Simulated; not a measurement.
AuBr, settings compared

Input:

```yaml
crystal:
  lattice:
    - [4.113218, 0.0, 0.0]
    - [0.0, 4.113218, 0.0]
    - [0.0, 0.0, 12.982639]
  atoms:
    - { symbol: Au, position: [0.0, 0.0, 0.0] }
    - { symbol: Au, position: [0.5, 0.0, 0.5] }
    - { symbol: Au, position: [0.5, 0.5, 0.0] }
    - { symbol: Au, position: [0.0, 0.5, 0.5] }
    - { symbol: Br, position: [0.25, 0.25, 0.153] }
    - { symbol: Br, position: [0.25, 0.25, 0.653] }
    - { symbol: Br, position: [0.75, 0.75, 0.347] }
    - { symbol: Br, position: [0.75, 0.75, 0.847] }
  symmetry: { tolerance: 0.0003 }
kpoints:
  mp_grid: { grid: [5, 5, 2], shift: [0, 0, 0] }
magnetization:
  spin_polarized: false
scf:
  occupations: { method: gaussian, width: 0.0191 }
hamiltonian:
  pseudopotentials: { kind: paw }
  xc: r2scan
basis:
  ecutwfc: 500
output:
  forces: true
  stress: true
  eigenvalues: true
```

Launch command:

```bash
dft run input.yaml --threads 1 --pin off --max-ram 2560MiB --backend cpu --events-out ev --progress --plain --runs-dir out
```

Origin of the cell: a known structure type with other elements, at an estimated volume, so it need not be a known compound.

Output of this run (shortened):

```
SCF iter   1: F=—  HF=-63826.736628 eV  Δρ=9.04e-3  dr2=1.77e-1  dr2_τ=7.29e-2
SCF iter   2: F=—  HF=-63826.718581 eV  Δρ=2.99e-3  dr2=1.39e-2  dr2_τ=6.75e-3  defer=63
SCF iter   3: F=—  HF=-63826.721212 eV  Δρ=1.41e-3  dr2=3.84e-3  dr2_τ=2.13e-4  defer=27
SCF iter   4: F=—  HF=-63826.721476 eV  Δρ=2.28e-4  dr2=8.89e-5  dr2_τ=1.30e-5  defer=27
SCF iter   5: F=—  HF=-63826.721557 eV  Δρ=5.41e-5  dr2=1.33e-5  dr2_τ=1.23e-6  defer=27
SCF iter   6: F=—  HF=-63826.721558 eV  Δρ=1.66e-5  dr2=6.86e-7  dr2_τ=4.67e-8  defer=27
SCF iter   7: F=-63826.721558 eV  HF=-63826.721558 eV  Δρ=3.51e-6  dr2=4.49e-8  dr2_τ=2.45e-9
SCF 1 converged in 7 iterations: F = -63826.721558 eV  dr2 = 4.49e-8
SCF converged after 7 iterations
Free energy (F): -63826.721558 eV
Harris-Foulkes:  -63826.721558 eV  (|F-HF|=3.62e-9)
Internal energy: -63826.721558 eV  (E = F + TS)
E sigma→0 (E₀):  -63826.721558 eV
Fermi energy:    8.205419 eV
--- Per-component energies (eV) ---
  E_band       = -1838.407745
  E_kinetic    = 2959.005280
  E_local      = -16057.152935  (includes V_loc(G=0)·N_el)
  E_nonlocal   = 586.487304
  E_hartree    = 6897.356442
  E_xc         = -1870.190101
  E_vxc        = -1679.220653  (∫ρ·V_xc dr)
  E_paw        = -48009.712991  (= ΣΔE_a)
  E_vpaw       = -1549.606174  (= ΣTr[D̂ρ^β])
  E_aug_tail   = 0.002994  (compensation charges beyond the density's cutoff)
  E_vtau       = 107.336915  (kinetic-family band-sum trace: ∫τ·v_τ [+ j·A + Jᵃ·Aᵃ] dr)
  E_ewald      = -8331.179481
  E_core_change = -1.338070  (= ΣΔE_core)
  E_smearing   = -0.000000  (= −TS)
  Σ components = -63826.721558   (vs F -63826.721558, Δ=0.00e0)
--- Forces (eV/Å), atoms counted from 1 ---
  atom   1  Au     0.000000    -0.000000    -0.000000
  atom   2  Au     0.000000    -0.000000     0.000000
  atom   3  Au     0.000000    -0.000000     0.000000
  atom   4  Au     0.000000    -0.000000    -0.000000
  atom   5  Br    -0.000000     0.000000     0.371261
  atom   6  Br     0.000000     0.000000     0.371261
  atom   7  Br    -0.000000     0.000000    -0.371261
  atom   8  Br     0.000000     0.000000    -0.371261
  max |Σ_I F_I| component: 5.55e-17 eV/Å
--- Stress (GPa, compression-positive) ---
        2.271651       0.000000      -0.000000
        0.000000       2.271651       0.000000
       -0.000000      -0.000000       2.632515
  P = ⅓ Tr σ = 2.3919 GPa (23.919 kbar)
```

The same input was run again with these changes:

1. `scf.convergence.dr2_threshold` default → 1.0e-05
2. `hamiltonian.hubbard` default → { sites: [{ species: Au, l: d, u_eff: 3.0 }], double_counting: amf }
3. `scf.algorithm` default → direct_min
4. `basis.ecutrho_ratio` default → 12

```
 run        end  SCF iterations  P (GPa)  max force component (eV/Å)  moment (μB)  ΔE(σ→0) (meV/atom)
base  converged               7     2.39                       0.371            –                   0
   1  converged               6     2.39                       0.371            –                0.00
   2  converged               8     2.33                       0.343            –                   –
   3  converged               8     2.39                       0.371            –                0.00
   4  converged               7     2.39                       0.371            –                0.03
```

Energies are compared only where functional, datasets, charge and starting cell are the same.

Caveats of the base run: no spin-orbit coupling, though heavy elements are present.

Run 1: the SCF threshold is loose for forces.

The base run ran for 12 s on 1 thread of Intel(R) Xeon(R) Platinum 8488C (Sapphire Rapids), on a shared host, peak memory 0.89 GiB, from the program's own first density.
